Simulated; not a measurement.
Computed with DFT PBE, scalar-relativistic, plane waves, PAW. All cells share a 420 eV cutoff and Γ-centred k meshes spaced about 0.3 Å⁻¹ or finer (0.25 for metals, 2π included). No spin polarisation.

Temperature and zero-point effects are left out.

Two relaxed structures of Na2GaCl3:

A.

```
Na Ga Cl
1.0
    -2.43459    2.43459    8.10238
     2.43459   -2.43459    8.10238
     2.43459    2.43459   -8.10238
Na Ga Cl
2 1 3
Direct
  0.75000 0.25000 0.50000
  0.25000 0.75000 0.50000
  0.50000 0.50000 0.00000
  0.68522 0.68522 0.00000
  0.31478 0.31478 0.00000
  0.00000 0.00000 0.00000
```

B.

```
Na Ga Cl
1.0
     3.96648    2.29005    3.98352
    -3.96648    2.29005    3.98352
     0.00000   -4.58010    3.98352
Na Ga Cl
2 1 3
Direct
  0.72204 0.72204 0.72204
  0.27796 0.27796 0.27796
  0.00000 0.00000 0.00000
  0.00000 0.50000 0.00000
  0.50000 0.00000 0.00000
  0.00000 0.00000 0.50000
```

Problem. Which would you expect to be lower, and how large is the difference?

Solution. A is lower, by 30 meV/atom. A has space group I4/mmm (No. 139), 32.0 Å³/atom and a gap of 3.04 eV on its mesh; B has space group R-3m (No. 166), 36.2 Å³/atom and a gap of 2.13 eV. Counting Cl atoms around Ga and Na (those within 1.25 times the shortest such distance or 1.15 times the sum of covalent radii; a plus sign parts nearer from farther groups; the shortest distance is added where it is long for a bond), A has Na 4, Ga 2+4 from 3.0 Å and B has Na 3, Ga 6 from 3.0 Å. The denser one is the lower, and pressure would at first widen the difference. Both come from trial cells of a structure search, whose lowest cell (Immm, 25.0 Å³/atom) lies 161 meV/atom below the lower of the two.

Kohn–Sham gaps at this level usually fall short of measured ones. Cells relaxed within their symmetry can be saddle points. Some candidate types were left out of the draw beforehand, so a known form may be missing.

Timing: 3 of the runs behind this (PBE cell relaxation; inputs of 6 atoms) took 26 to 96 s of wall time each, on one thread of Arm Neoverse V1. Launch command: `dft run input.yaml --threads 1 --pin off --max-ram 2560MiB --backend cpu --events-out ev --progress --plain --runs-dir out`. The hosts were shared, so the times are rough. The program was a development build.
